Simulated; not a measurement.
**How an unstable OsO structure lowers its energy**

Theory: DFT PBE, scalar-relativistic, plane waves, PAW. Settings: cutoff 420 eV, Γ-centred meshes no coarser than 0.19 Å⁻¹ for metals and 0.3 Å⁻¹ for insulators (2π included), Gaussian smearing.

The start was the zinc blende type (F-43m, No. 216), relaxed within its symmetry. A cell of 8 atoms (4 times the primitive one) was then disturbed at random, relaxed without symmetry and relaxed once more on a fine mesh. The k mesh leaves about 4 meV/atom of noise in metals. Spin–orbit coupling is left out.

Before:

```
Os O
1.0
     0.00000    2.31934    2.31934
     2.31934    0.00000    2.31934
     2.31934    2.31934    0.00000
Os O
1 1
Cartesian
  0.0000 0.0000 0.0000
  3.4790 3.4790 3.4790
```

After:

```
Os O
1.0
     2.79200    0.00000    0.00000
     0.00000    3.85571    0.00000
     0.00000    0.00000    4.15104
Os O
2 2
Direct
  0.00000 0.12721 0.54182
  0.50000 0.87279 0.04182
  0.00000 0.61627 0.70818
  0.50000 0.38373 0.20818
```

Problem. Is this a distortion of the same structure or a reconstruction, and what lowers the energy?

Solution. A distortion: the Os–O network is kept, and F-43m (No. 216) becomes Pmn2_1 (No. 31). Each Os has on average 6 Os contacts in place of 12, shorter on average (3.28 → 2.72 Å).

Problem. What does it gain?

Solution. 612 meV/atom, with the volume going from 12.48 to 11.17 Å³/atom. Against the elements the energy goes from 0.54 to -0.08 eV/atom.

Cost: 4 runs of about 18 core-minutes in all, on Arm Neoverse V1 (shared hosts).